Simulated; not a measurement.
Molecular dynamics on a 2×2×2 supercell (16 atoms) of CsCl (rocksalt), relaxed with r2SCAN. Forces come from PBE: constant energy and volume (NVE), velocities drawn at 2200 K, steps of 3 fs. Spin polarisation is off, nuclei are classical, and the run is far too short for thermal averages. The structure comes from a prototype and may be hypothetical.

```yaml
crystal:
  lattice:
    - [0.0, 7.0045794335, 7.0045794335]
    - [7.0045794335, 0.0, 7.0045794335]
    - [7.0045794335, 7.0045794335, 0.0]
  atoms:
    - { symbol: Cs, position: [0.0, 0.0, 0.0] }
    - { symbol: Cl, position: [0.25, 0.25, 0.25] }
    - { symbol: Cs, position: [0.0, 0.0, 0.5] }
    - { symbol: Cl, position: [0.25, 0.25, 0.75] }
    - { symbol: Cs, position: [0.0, 0.5, 0.0] }
    - { symbol: Cl, position: [0.25, 0.75, 0.25] }
    - { symbol: Cs, position: [0.0, 0.5, 0.5] }
    - { symbol: Cl, position: [0.25, 0.75, 0.75] }
    - { symbol: Cs, position: [0.5, 0.0, 0.0] }
    - { symbol: Cl, position: [0.75, 0.25, 0.25] }
    - { symbol: Cs, position: [0.5, 0.0, 0.5] }
    - { symbol: Cl, position: [0.75, 0.25, 0.75] }
    - { symbol: Cs, position: [0.5, 0.5, 0.0] }
    - { symbol: Cl, position: [0.75, 0.75, 0.25] }
    - { symbol: Cs, position: [0.5, 0.5, 0.5] }
    - { symbol: Cl, position: [0.75, 0.75, 0.75] }
kpoints:
  mp_grid: { grid: [2, 2, 2] }
hamiltonian:
  xc: pbe
scf:
  occupations: { method: fermi_dirac, width: 0.19 }
md:
  ensemble: nve
  temperature: 2200
  timestep: 3.0
  n_steps: 30
  initial_velocities: maxwell_boltzmann
  seed: 6979
```

Run as `dft run input.yaml --threads 4 --pin off --max-ram 3686MiB --backend cpu --events-out ev --progress --plain --runs-dir out`. Wall time 2.2 min on 4 threads of Arm Neoverse V2, with other jobs on the host; peak host memory 2 GiB.

Task: How do temperature and energy develop?

Result: The temperature starts at 2200 K, is lowest at step 23 (902 K, 69 fs) and ends at 1054 K. The atoms start on their lattice sites with kinetic energy alone, so much of it first passes into potential energy. The conserved energy stays within 0.15 meV an atom. By the last step the atoms have moved 0.57 Å in the root mean square, the drift of the whole cell taken out, 0.89 Å at most.

| step | t (fs) | T (K) | free energy F from step 0 (meV/atom) | kinetic energy (meV/atom) | largest force (eV/Å) |
| --- | --- | --- | --- | --- | --- |
| 0 | 0 | 2200 | 0.0 | 266.6 | 0.00 |
| 1 | 3 | 2196 | 0.5 | 266.1 | 0.07 |
| 2 | 6 | 2183 | 2.0 | 264.6 | 0.14 |
| 3 | 9 | 2162 | 4.6 | 262.0 | 0.21 |
| 4 | 12 | 2132 | 8.2 | 258.4 | 0.29 |
| 5 | 15 | 2094 | 12.9 | 253.7 | 0.38 |
| 6 | 18 | 2047 | 18.6 | 248.0 | 0.47 |
| 7 | 21 | 1991 | 25.3 | 241.2 | 0.58 |
| 8 | 24 | 1927 | 33.1 | 233.5 | 0.70 |
| 9 | 27 | 1855 | 41.9 | 224.7 | 0.83 |
| 10 | 30 | 1775 | 51.5 | 215.1 | 0.97 |
| 11 | 33 | 1690 | 61.8 | 204.8 | 1.12 |
| 12 | 36 | 1600 | 72.7 | 193.9 | 1.27 |
| 13 | 39 | 1507 | 84.0 | 182.6 | 1.42 |
| 14 | 42 | 1413 | 95.4 | 171.2 | 1.57 |
| 15 | 45 | 1321 | 106.6 | 160.1 | 1.70 |
| 16 | 48 | 1233 | 117.3 | 149.4 | 1.81 |
| 17 | 51 | 1152 | 127.1 | 139.6 | 1.88 |
| 18 | 54 | 1080 | 135.8 | 130.9 | 1.93 |
| 19 | 57 | 1019 | 143.2 | 123.5 | 1.93 |
| 20 | 60 | 971 | 149.1 | 117.6 | 1.90 |
| 21 | 63 | 935 | 153.4 | 113.3 | 1.83 |
| 22 | 66 | 913 | 156.1 | 110.6 | 1.73 |
| 23 | 69 | 902 | 157.4 | 109.4 | 1.61 |
| 24 | 72 | 903 | 157.2 | 109.5 | 1.47 |
| 25 | 75 | 914 | 155.9 | 110.8 | 1.32 |
| 26 | 78 | 933 | 153.6 | 113.0 | 1.17 |
| 27 | 81 | 958 | 150.6 | 116.1 | 1.15 |
| 28 | 84 | 988 | 147.0 | 119.7 | 1.12 |
| 29 | 87 | 1020 | 143.0 | 123.6 | 1.08 |
| 30 | 90 | 1054 | 139.0 | 127.7 | 1.04 |

Positions (Å) and forces (eV/Å) at step 30:
```
Cs   0.088  -0.324   0.432    -0.565   0.631  -0.377
Cl   3.559   3.873   3.424     0.218  -0.248   0.230
Cs   3.958   3.427   0.265     0.055  -0.078  -0.309
Cl   7.001   7.107   3.691    -0.087   0.613  -0.526
Cs   3.597  -0.163   3.733    -0.374   0.162   0.327
Cl   7.843   3.475   6.673    -0.513  -0.107   0.282
Cs   7.171   4.090   3.681     0.034  -0.985  -0.337
Cl   9.775   7.093   7.312     0.586  -0.182  -0.711
Cs  -0.168   3.572   3.084     0.620  -0.279  -0.061
Cl   3.101   6.702   7.592     0.723   0.097  -0.354
Cs   3.088   7.124   3.299    -0.038   0.041   0.861
Cl   7.559  10.804   6.415    -0.714  -0.470   0.090
Cs   3.521   3.245   6.824     0.502   0.217   0.086
Cl   6.644   6.718  10.239     0.444   0.528   0.045
Cs   6.710   7.008   6.727    -0.391   0.017   0.734
Cl  10.756  10.415  10.594    -0.500   0.042   0.019
```
